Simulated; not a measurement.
**ScGa₃ (AuCu3-type structure)**

Method: PBE, scalar-relativistic; no spin polarisation; PAW, 420 eV, Γ-centred 3×6×6 mesh, 0.05 eV Gaussian smearing. The datasets are the program's generated set soft_2.

```
CELL_PARAMETERS angstrom
8.24800 0.00000 0.00000
0.00000 4.12400 0.00000
0.00000 0.00000 4.12400
ATOMIC_POSITIONS crystal
Sc 0.00000 0.00000 0.00000
Ga 0.00000 0.50000 0.50000
Ga 0.25000 0.50000 0.00000
Ga 0.25000 0.00000 0.50000
Sc 0.50000 0.00000 0.00000
Ga 0.50000 0.50000 0.50000
Ga 0.75000 0.50000 0.00000
Ga 0.75000 0.00000 0.50000
```

The compound is reported in the structure type of the start.

The cell above (space group Pm-3m at a tolerance of 0.05 Å) comes from a relaxation within its symmetry on a finer mesh. All atoms were then moved at random (spread 0.05 Å) and the cell was relaxed without symmetry.

**Question.** Does the structure survive?

**Answer.** It returns: the energy ends within 0.1 meV/atom of the undisturbed cell and space group Pm-3m is found again (tolerance 0.05 Å). The test covers only distortions that fit this cell.

(step (a selection, trial steps included), E − E(end) (meV/atom)): (1, 18.4), (2, 9.1), (3, 0.0), (4, 0.0)

The k-mesh is coarse, so small energy differences aren't converged.

Wall times with 8 atoms in the input, where recorded: PBE single point, 5.7 s; PBE cell relaxation, 2 min. They ran on 2 threads of Arm Neoverse V2. The times give a sense of scale, and aren't a controlled comparison. The hosts were shared, so the times are rough. The program was a development build.
